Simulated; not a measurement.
Here is a calculation.

Contents of input.yaml:

```yaml
crystal:
  lattice:
    - [2.55255061, 0.0, 0.0]
    - [0.0, 2.55255061, 0.0]
    - [0.0, 0.0, 2.55255061]
  atoms:
    - { symbol: Cu, position: [0.012894, 0.002747, -0.003667] }
    - { symbol: O, position: [0.483761, 0.502269, 0.500364] }
hamiltonian:
  xc: pbe
  pseudopotentials: { kind: paw }
kpoints:
  mp_grid: { grid: [10, 10, 10] }
scf:
  occupations: { method: fermi_dirac, width: 0.05 }
output:
  forces: true
  stress: true
  eigenvalues: true
  write_density: true
  write_potential: true
  elf: true
  volumetric_format: npy
```

Potentials or basis: built-in PAW.

Launch:

```sh
$ dft run input.yaml --threads 2 --pin off --max-ram 5632MiB --backend cpu --events-out ev --progress --plain --runs-dir out
```

Estimate the pressure.

21.4 GPa.

What does it give for the band gap on the k mesh?

None (metal or under the smearing width).

Predict the largest force.

0.182 eV/Å.

Forces on the atoms (eV/Å):
```
Cu  -0.180 -0.003  0.027
O    0.180  0.003 -0.027
```

Caveat: the pressure holds a Pulay correction of +0.9 GPa for the finite cutoff; an odd number of electrons without spin polarisation forces a metal; a magnetic or distorted state may lie lower; the run has no spin polarisation; semilocal functionals often make such compounds metallic where correlation or magnetic order opens a gap, which also shifts bond lengths.

Cost: a run of the PBE single point behind this (2 atoms in its input) took 7.5 s on 2 threads of Intel Xeon Platinum 8488C (Sapphire Rapids), with a peak memory of 0.51 GiB. The host was shared with other jobs. The program was a development build.
